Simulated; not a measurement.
## C in Pt(111), 2x2: scattering by a point defect

Aim: the resistance that C in Pt(111), 2x2 adds to the host.

Calculated with an electronic-structure code; plane-wave DFT, PBE, PAW files; ballistic transport by layer matching (Landauer), zero bias; PAW set soft_1, in the first sound run; inputs show where later runs differ.

### 1. Starting point

The cell holds 45 atoms: 44 Pt and 1 C. Cell: a = 5.546 Å, b = 5.546 Å, c = 24.958 Å, α = 86.8°, β = 93.2°, γ = 120.0°. It derives from Pt. Regions: lead, 24 atoms (24 Pt); scattering region, 21 atoms (20 Pt and 1 C). The structure is stacked along c, and the current runs across the ab planes.

### 2. Transmission at ideal sites

The defect sits in one plane of the supercell, all atoms on ideal sites; the layers about the cell's end are the lead. The mesh across the current, 12×12, is finer than the density's, because channels open and close sharply across the zone. Energies from -0.1 to 0.1 eV in steps of 0.05 eV are too few for the program's thermal sum, so it prints no conductance; for a metal the transmission near the Fermi level serves, at a fraction of the cost.

Contents of input.yaml:

```yaml
crystal:
  lattice:
    - [5.5462627489, 0.0, 0.0]
    - [-2.7731313745, 4.8032044366, 0.0]
    - [-1.3865656872, 0.8005340728, 24.9067751428]
  atoms:
    - { symbol: Pt, position: [0.0075757576, 0.9924242424, 0.0454545455] }
    - { symbol: Pt, position: [0.0075757576, 0.4924242424, 0.0454545455] }
    - { symbol: Pt, position: [0.5075757576, 0.9924242424, 0.0454545455] }
    - { symbol: Pt, position: [0.5075757576, 0.4924242424, 0.0454545455] }
    - { symbol: Pt, position: [0.1893939394, 0.3106060606, 0.1363636364] }
    - { symbol: Pt, position: [0.1893939394, 0.8106060606, 0.1363636364] }
    - { symbol: Pt, position: [0.6893939394, 0.3106060606, 0.1363636364] }
    - { symbol: Pt, position: [0.6893939394, 0.8106060606, 0.1363636364] }
    - { symbol: Pt, position: [0.3712121212, 0.1287878788, 0.2272727273] }
    - { symbol: Pt, position: [0.3712121212, 0.6287878788, 0.2272727273] }
    - { symbol: Pt, position: [0.8712121212, 0.1287878788, 0.2272727273] }
    - { symbol: Pt, position: [0.8712121212, 0.6287878788, 0.2272727273] }
    - { symbol: Pt, position: [0.053030303, 0.946969697, 0.3181818182] }
    - { symbol: Pt, position: [0.053030303, 0.446969697, 0.3181818182] }
    - { symbol: Pt, position: [0.553030303, 0.946969697, 0.3181818182] }
    - { symbol: Pt, position: [0.553030303, 0.446969697, 0.3181818182] }
    - { symbol: Pt, position: [0.2348484848, 0.2651515152, 0.4090909091] }
    - { symbol: Pt, position: [0.2348484848, 0.7651515152, 0.4090909091] }
    - { symbol: Pt, position: [0.7348484848, 0.2651515152, 0.4090909091] }
    - { symbol: Pt, position: [0.7348484848, 0.7651515152, 0.4090909091] }
    - { symbol: Pt, position: [0.4166666667, 0.0833333333, 0.5] }
    - { symbol: Pt, position: [0.4166666667, 0.5833333333, 0.5] }
    - { symbol: Pt, position: [0.9166666667, 0.0833333333, 0.5] }
    - { symbol: Pt, position: [0.9166666667, 0.5833333333, 0.5] }
    - { symbol: Pt, position: [0.0984848485, 0.9015151515, 0.5909090909] }
    - { symbol: Pt, position: [0.0984848485, 0.4015151515, 0.5909090909] }
    - { symbol: Pt, position: [0.5984848485, 0.9015151515, 0.5909090909] }
    - { symbol: Pt, position: [0.5984848485, 0.4015151515, 0.5909090909] }
    - { symbol: Pt, position: [0.2803030303, 0.2196969697, 0.6818181818] }
    - { symbol: Pt, position: [0.2803030303, 0.7196969697, 0.6818181818] }
    - { symbol: Pt, position: [0.7803030303, 0.2196969697, 0.6818181818] }
    - { symbol: Pt, position: [0.7803030303, 0.7196969697, 0.6818181818] }
    - { symbol: C, position: [0.2575757576, 0.2424242424, 0.5454545455] }
    - { symbol: Pt, position: [0.4621212121, 0.0378787879, 0.7727272727] }
    - { symbol: Pt, position: [0.4621212121, 0.5378787879, 0.7727272727] }
    - { symbol: Pt, position: [0.9621212121, 0.0378787879, 0.7727272727] }
    - { symbol: Pt, position: [0.9621212121, 0.5378787879, 0.7727272727] }
    - { symbol: Pt, position: [0.1439393939, 0.8560606061, 0.8636363636] }
    - { symbol: Pt, position: [0.1439393939, 0.3560606061, 0.8636363636] }
    - { symbol: Pt, position: [0.6439393939, 0.8560606061, 0.8636363636] }
    - { symbol: Pt, position: [0.6439393939, 0.3560606061, 0.8636363636] }
    - { symbol: Pt, position: [0.3257575758, 0.1742424242, 0.9545454545] }
    - { symbol: Pt, position: [0.3257575758, 0.6742424242, 0.9545454545] }
    - { symbol: Pt, position: [0.8257575758, 0.1742424242, 0.9545454545] }
    - { symbol: Pt, position: [0.8257575758, 0.6742424242, 0.9545454545] }
kpoints:
  mp_grid: { grid: [5, 5, 1] }
hamiltonian:
  xc: pbe
  pseudopotentials: { kind: paw, paw: { folder: soft_1 } }
scf:
  occupations: { method: fermi_dirac, width: 0.1 }
output:
  transmission: { leads: [[0, 4]], kmesh: [12, 12], e_range: [-0.1, 0.1], de: 0.05 }
  write_potential: true
  write_density: true
  volumetric_format: npy
  elf: true
```

The run is started by

```bash
dft run input.yaml --threads 4 --pin off --max-ram 15360MiB --backend cpu --events-out ev --progress --plain --runs-dir out
```

Numbers of over 12 decimals in the logs are rounded to 6 here.

What it wrote:

```text
Engine: dft, x86_64-unknown-linux-gnu
Pseudopotentials: kind: paw
Pseudopotential: Pt, paw, valence charge 18, recommended cutoff 420 eV (normal), soft_1/Pt.paw
Pseudopotential: C, paw, valence charge 4, recommended cutoff 420 eV (normal), soft_1/C.paw
Functional definition: PBE
  parameter kappa = 0.804
  parameter beta = 0.066725
  exchange = pbe_x(kappa = kappa, mu = beta*pi^2/3)
  correlation = pbe_c(beta = beta)
Crystal: 45 atoms, lattice volume = 663.512 Å³
Basis set: ecut = 420 eV, 13001 PW (Γ)
Bands: 478, of which v1, the nominal top of the filled ones, is band 398 counted from 1 (397 counted from 0)
Symmetry: 4 space group operations
Space group: C2/m (ITA 12), of the structure as read, at distance tolerance 8.7e-5 Å
k-points: 9 of 25
Non-local potential: Pt, projectors of the file, l = 0: 3, l = 1: 2, l = 2: 2, l = 3: 1
Non-local potential: C, projectors of the file, l = 0: 2, l = 1: 2, l = 2: 1
PAW form: soft (Blöchl's): semilocal exchange-correlation on the pseudo side does not see the compensation charge
PAW one-centre angular grid: Pt, 590 points (default); XC on 64 Gauss nodes
PAW one-centre angular grid: C, 110 points (default); XC on 64 Gauss nodes
Initial density: superposition of atomic densities (chi_scale 0.1, normalization cell, long waves kept (reshape's long-wave potential 0.49 eV rms))
Initial wavefunctions: pseudopotential atomic-orbital guess
Functional: x = pbe(κ = 0.804, μ = 0.219515), c = pbe(β = 0.066725)
SCF iter   1: F=—  HF=-551357.346948 eV  |F-HF|=—  |Δ(HF+E_count)|=         —  Δρ=1.14e-1  dr2=1.73e3  ethr=3.10e-3  ⟨swp⟩=4.8  Hψ=13037  notcnv=0  defer=195
preconditioner: auto → Kerker (q_TF=auto, 2.812 Å⁻¹)  [metal: Δε(μ)=0.015 eV  Ē_g=8.730 eV  σ=0.100 eV  W_gap=0.04  n_scr=272 (ndim 8)  ℏωp=30.4 eV  f_vac=0.000  D(μ)=50.37/eV (n_scr^D=588)]
SCF iter   2: F=—  HF=-551341.004561 eV  |F-HF|=—  |Δ(HF+E_count)|=    1.63e1  Δρ=5.77e-2  dr2=5.21e2  ethr=3.10e-3  ⟨swp⟩=2.0  Hψ=6707  notcnv=0  defer=384
SCF iter   3: F=—  HF=-551335.168441 eV  |F-HF|=—  |Δ(HF+E_count)|=    5.84e0  Δρ=1.49e-2  dr2=6.30e0  ethr=3.10e-3  ⟨swp⟩=2.3  Hψ=6257  notcnv=0  defer=384
SCF iter   4: F=—  HF=-551334.929991 eV  |F-HF|=—  |Δ(HF+E_count)|=   2.38e-1  Δρ=4.63e-3  dr2=8.59e0  ethr=7.92e-4  ⟨swp⟩=2.0  Hψ=5069  notcnv=0  defer=388
SCF iter   5: F=—  HF=-551334.874578 eV  |F-HF|=—  |Δ(HF+E_count)|=   5.54e-2  Δρ=1.86e-3  dr2=1.42e0  ethr=7.92e-4  ⟨swp⟩=1.0  Hψ=3896  notcnv=0  defer=388
SCF iter   6: F=—  HF=-551334.864276 eV  |F-HF|=—  |Δ(HF+E_count)|=   1.03e-2  Δρ=4.60e-4  dr2=1.10e-2  ethr=1.78e-4  ⟨swp⟩=1.0  Hψ=3896  notcnv=0  defer=388
SCF iter   7: F=—  HF=-551334.863902 eV  |F-HF|=—  |Δ(HF+E_count)|=   3.75e-4  Δρ=1.34e-4  dr2=2.00e-3  ethr=1.39e-6  ⟨swp⟩=1.2  Hψ=3898  notcnv=0  defer=388
SCF iter   8: F=—  HF=-551334.863914 eV  |F-HF|=—  |Δ(HF+E_count)|=   1.17e-5  Δρ=3.58e-5  dr2=1.70e-4  ethr=2.51e-7  ⟨swp⟩=1.0  Hψ=3896  notcnv=0  defer=388
SCF iter   9: F=—  HF=-551334.863876 eV  |F-HF|=—  |Δ(HF+E_count)|=   3.71e-5  Δρ=1.74e-5  dr2=5.22e-5  ethr=2.13e-8  ⟨swp⟩=1.0  Hψ=3896  notcnv=0  defer=388
SCF iter  10: F=—  HF=-551334.864681 eV  |F-HF|=—  |Δ(HF+E_count)|=   8.04e-4  Δρ=3.74e-6  dr2=2.43e-6  ethr=6.56e-9  ⟨swp⟩=1.0  Hψ=4264  notcnv=0  defer=397
SCF iter  11: F=—  HF=-551334.864681 eV  |F-HF|=—  |Δ(HF+E_count)|=   1.12e-8  Δρ=8.86e-7  dr2=1.11e-7  ethr=3.05e-10  ⟨swp⟩=1.0  Hψ=3896  notcnv=0  defer=397
SCF iter  12: F=-551334.864681 eV  HF=-551334.864681 eV  |F-HF|=1.04e-8  |Δ(HF+E_count)|=   1.86e-9  Δρ=2.30e-7  dr2=1.08e-8  ethr=1.26e-11  ⟨swp⟩=7.0  Hψ=9988  notcnv=0
SCF 1 converged in 12 iterations: F = -551334.864681 eV  dr2 = 1.08e-8
  greatest PAW one-centre occupation: 1.000 electrons in one spin orbital (limit 2), on the Pt atom at site 27 (counted from 0), in its partial waves of l = 0
transmission: 192 of 1892 steps passed
transmission: 380 of 1892 steps passed
[...]
transmission: 1892 of 1892 steps passed
SCF converged after 12 iterations
Free energy (F): -551334.864681 eV
Harris-Foulkes:  -551334.864681 eV  (|F-HF|=1.04e-8)
Internal energy: -551332.542073 eV  (E = F + TS)
E sigma→0 (E₀):  -551333.703377 eV
Entropy (-TS):   -2.322607 eV (-51.613 meV/atom)
Fermi energy:    23.613197 eV
--- Per-component energies (eV) ---
  E_band       = -5485.124959
  E_kinetic    = 26402.446104
  E_local      = -62708.226822  (includes V_loc(G=0)·N_el)
  E_nonlocal   = 8998.613920
  E_hartree    = 23916.600390
  E_xc         = -10290.329274
  E_vxc        = -12027.696796  (∫ρ·V_xc dr)
  E_paw        = -417394.665086  (= ΣΔE_a)
  E_vpaw       = -13983.509971  (= ΣTr[D̂ρ^β])
  E_aug_tail   = 0.049171  (compensation charges beyond the density's cutoff)
  E_ewald      = -120257.030477
  E_smearing   = -2.322607  (= −TS)
  E_closure    = -0.000000  (closes the sum)
  Σ components = -551334.864681   (vs F -551334.864681, Δ=0.00e0)
--- Band table (eV; the first three rows and the last of 9) ---
  k-point 0: bands = [... 394 lower, 23.7797, 23.7926, 23.8272, 23.8384, 23.8489, 23.8496, 23.8781, 23.8826, ... 76 higher]
  k-point 1: bands = [... 394 lower, 23.5662, 23.6130, 23.6261, 23.6292, 23.6389, 23.6797, 23.7076, 23.7206, ... 76 higher]
  k-point 2: bands = [... 394 lower, 23.5522, 23.5759, 23.6315, 23.6483, 23.6605, 23.6659, 23.7320, 23.7566, ... 76 higher]
  k-point 8: bands = [... 394 lower, 23.6089, 23.6134, 23.6438, 23.6537, 23.6726, 23.6823, 23.7431, 23.7639, ... 76 higher]
--- Transmission ---
  basis      : 241 plane waves across, 44 finite elements along
  points     : 43, standing for a mesh of 12 x 12
  energies   : 5 from -0.100000 to 0.100000 eV about the Fermi level, 0.050000 eV apart; the leads are filled to 0.000000 eV, and channels, transmission and decay are at 0.000000 eV
  crystal 0  : Pt4, at the sites [0, 4], period 2.2643 Å, over 24.91 Å; its Hamiltonian steps by up to 1.9 meV
    offset         : up to 0.0000 Å between an atom of the period and one for which it stands
    channels       : 7.368056e0 a spin
    conductance    : none, the energies end too early or step too widely for 300 K: set another output.transmission.e_range or a lower de, or, where they end at an eighth of basis.ecutwfc, a higher one
  junction   : crystal 0 to crystal 0, 1.57 to 24.21 Å
    transmission   : 4.719027e0 a spin
    conductance    : none, the energies end too early or step too widely for 300 K: set another output.transmission.e_range or a lower de, or, where they end at an eighth of basis.ecutwfc, a higher one
```

Wall time 4.5 min (4 threads of Intel Xeon Platinum 8488C (Sapphire Rapids), shared host); peak memory 5.9 GiB.

The column dr2 measures how far the density is from self-consistency, as an energy; F and HF (Harris–Foulkes) agree once it is small.

Numbers from this step:

| Item | Value |
| --- | --- |
| free energy | -551334.8647 eV |
| energy at zero smearing | -551333.7034 eV |
| Fermi energy | 23.61 eV |
| cell area | 26.64 Å² |
| transmission per spin nearest the Fermi level | 4.719 |
| open channels per spin nearest the Fermi level | 7.368 |
| step of the lead's potential | 1.9 meV |

Per spin. The transmission, zone mean by energy, zero at the Fermi level:

```csv
energy (eV),"transmission, zone mean"
-0.1000,5.30
-0.0500,4.91
0.0000,4.72
0.0500,4.18
0.1000,3.76
```

Per spin. Open channels, zone mean, lead against energy, zero at the Fermi level:

```csv
energy (eV),"open channels, zone mean, lead"
-0.1000,7.89
-0.0500,7.60
0.0000,7.37
0.0500,5.98
0.1000,5.35
```

Transmission over k1 and k2. At 0.0000 eV from the Fermi level.

Values, 12 rows by 12 columns:
```
5.84 4.85 4.49 4.29 4.28 4.48 4.84 5.84 3.82 3.83 3.81 3.91
4.34 4.49 5.42 4.67 4.37 4.64 5.40 4.47 4.30 3.83 2.94 3.81
5.13 4.29 4.67 5.62 4.68 4.67 5.60 4.63 4.28 5.13 3.83 3.83
4.29 4.28 4.37 4.68 6.23 3.37 6.22 4.66 4.34 4.28 4.30 3.82
5.84 4.48 4.64 4.67 3.37 6.18 6.16 3.37 4.66 4.63 4.47 5.84
5.38 4.84 5.40 5.60 6.22 6.16 3.31 6.16 6.22 5.60 5.40 4.84
5.84 5.84 4.47 4.63 4.66 3.37 6.16 6.18 3.37 4.67 4.64 4.48
4.29 3.82 4.30 4.28 4.34 4.66 6.22 3.37 6.23 4.68 4.37 4.28
5.13 3.83 3.83 5.13 4.28 4.63 5.60 4.67 4.68 5.62 4.67 4.29
4.34 3.81 2.94 3.83 4.30 4.47 5.40 4.64 4.37 4.67 5.42 4.49
5.84 3.91 3.81 3.83 3.82 5.84 4.84 4.48 4.28 4.29 4.49 4.85
5.33 5.84 4.34 5.13 4.29 5.84 5.38 5.84 4.29 5.13 4.34 5.84
```
Columns: k1 (b1) from -0.5 to 0.417; rows upwards: k2 (b2) from -0.5 to 0.417.

Open channels over k1 and k2. At 0.0000 eV from the Fermi level.

Ten even steps from '_' (3.0) to '@' (11.0):
```
%%****----****%%--------
++****++--++****++--__--
##--++**----**++--##----
++------%%..%%------++--
%%**++--..@@@@..--++**%%
%%******%%@@::@@%%******
%%%%**++--..@@@@..--++**
++--++------%%..%%------
##----##--++**----**++--
++--__--++****++--++****
%%--------%%****----****
%%%%++##++%%%%%%++##++%%
```
Columns: k1 (b1) from -0.5 to 0.417; rows upwards: k2 (b2) from -0.5 to 0.417.

Electrostatic potential energy in the ca plane at fractional y = 0.242, with atoms of Pt and C within 0.2 Å of it. With pseudopotentials it is smooth inside the atoms' cores, unlike the true potential.

Ten even steps from '0' (-44 eV) to '9' (26 eV), each cell a mean:
```
41137998789999999986557998657998757899999999
52148998889997668998779999889996102699999999
75579999999973115899999999999983000489999999
98899999999940002899999999999983000589999999
99999999999940003899999999999996214799999999
99999999999973126998889998768998778999888998
86679999899998779997557997546899999999878998
52248998789999999986447897546899888999888999
41138998889998889997668888778997424799999999
63368999899985336999887547899984000589999999
87789999999951003899985115899983000489999999
99999999999840002899985115899984102699999999
99999999999951014899887667888997546899988998
98889999999985458998668887657999989999878998
74368998889999899986447997446899999999878998
```
Columns run along c (16.0 Å, from fractional 0.20 to 0.84 of the cell; values clipped at the 3rd and 97th percentile), rows up along a (5.5 Å). Atoms in or near the plane, at fractional coordinates: Pt at (0.41, 0.23), Pt at (0.41, 0.73), Pt at (0.68, 0.28), Pt at (0.68, 0.78), C at (0.55, 0.26).

ELF in the ca plane at fractional y = 0.242, with atoms of Pt and C within 0.2 Å of it. It is the smooth field of the valence electrons, not physical close to the nuclei.

Values, 8 rows by 16 columns, each cell a mean:
```
0.52 0.38 0.27 0.28 0.24 0.31 0.26 0.37 0.25 0.31 0.29 0.35 0.44 0.25 0.26 0.20
0.34 0.27 0.23 0.25 0.38 0.54 0.29 0.25 0.17 0.21 0.25 0.46 0.55 0.26 0.24 0.16
0.25 0.19 0.20 0.25 0.40 0.56 0.29 0.26 0.20 0.25 0.26 0.37 0.43 0.24 0.27 0.25
0.36 0.30 0.25 0.26 0.27 0.33 0.26 0.41 0.26 0.37 0.35 0.25 0.25 0.23 0.30 0.27
0.52 0.38 0.27 0.28 0.24 0.31 0.26 0.38 0.42 0.37 0.29 0.35 0.44 0.25 0.26 0.20
0.34 0.27 0.23 0.25 0.38 0.54 0.28 0.28 0.42 0.47 0.21 0.46 0.55 0.26 0.24 0.16
0.25 0.19 0.20 0.25 0.40 0.56 0.28 0.27 0.54 0.44 0.25 0.38 0.43 0.24 0.27 0.25
0.36 0.30 0.25 0.26 0.27 0.33 0.26 0.41 0.31 0.38 0.35 0.25 0.25 0.23 0.30 0.27
```
Columns run along c (16.0 Å, from fractional 0.20 to 0.84 of the cell), rows up along a (5.5 Å). Atoms in or near the plane, at fractional coordinates: Pt at (0.41, 0.23), Pt at (0.41, 0.73), Pt at (0.68, 0.28), Pt at (0.68, 0.78), C at (0.55, 0.26).

Valence density in the ca plane at fractional y = 0.242, with atoms of Pt and C within 0.2 Å of it. It is the smooth field of the valence electrons, not physical close to the nuclei.

Values in units of 1e0 e/Å³, 8 rows by 16 columns, each cell a mean:
```
4.0 1.7 0.5 0.6 0.4 0.8 0.4 1.3 0.4 0.8 0.6 1.5 2.6 0.3 0.4 0.2
1.3 0.6 0.3 0.3 1.9 6.3 0.7 0.3 0.2 0.3 0.3 4.4 7.2 0.4 0.3 0.2
0.3 0.2 0.2 0.3 2.3 7.1 0.7 0.4 0.2 0.5 0.4 1.8 2.7 0.3 0.5 0.4
1.4 0.8 0.4 0.5 0.5 1.1 0.4 1.6 0.5 1.4 1.0 0.3 0.4 0.3 0.7 0.5
4.0 1.7 0.5 0.6 0.4 0.8 0.4 1.4 0.8 1.0 0.6 1.5 2.6 0.3 0.4 0.2
1.3 0.6 0.3 0.3 1.9 6.3 0.7 0.5 1.4 0.9 0.3 4.4 7.2 0.4 0.3 0.2
0.3 0.2 0.2 0.3 2.3 7.1 0.7 0.5 1.2 0.9 0.4 1.8 2.7 0.3 0.5 0.4
1.4 0.8 0.4 0.5 0.5 1.1 0.4 1.6 0.7 1.5 1.0 0.3 0.4 0.3 0.7 0.5
```
Columns run along c (16.0 Å, from fractional 0.20 to 0.84 of the cell), rows up along a (5.5 Å). Atoms in or near the plane, at fractional coordinates: Pt at (0.41, 0.23), Pt at (0.41, 0.73), Pt at (0.68, 0.28), Pt at (0.68, 0.78), C at (0.55, 0.26).

Over the solved energies the transmission per spin lies between 3.76 and 5.30, out of 6.84 channels of the lead on average (up to 7.89).

### 3. Resistance at ideal sites

This step: plane-wave DFT, PBE, PAW files; ballistic transport by layer matching (Landauer), zero bias; area resistance of the defect plane and resistivity an atomic per cent; PAW set soft_1.

This step gave:

| Quantity | Value |
| --- | --- |
| area resistance | 0.2548 fΩ m² |
| T over the leads' mean channel count | 0.6591 |
| resistivity per at.% scaled from this dense plane, with the factor 3/4 for isotropic scattering | 3.375 µΩ cm |

Averaged over the energies near the Fermi level, 65.9 % of the channels pass, which makes 0.255 fΩ m².

By hand, with T and the leads' channels N averaged over the energies near the Fermi level: RA = A (h/2e²)(1/T − 1/N) = 26.64×10⁻²⁰ m² × 12 906 Ω × (1/4.601 − 1/6.981) = 0.255 fΩ m². Per atomic per cent: RA × A / V_atom × 0.01 × 3/4 = 3.38 µΩ cm, with the host's V_atom = 15.08 Å³.

[end of part 1 of 3]

[Logs are printed without paths, hosts, clocks, repeated set-up lines and the standing remarks that a program may print on its own settings, such as how far it seeks lower states.]

[Hosts, paths, dates, database ids (printed as entryN), source tags and the programs' standing remarks are cut or masked in the printed files.]
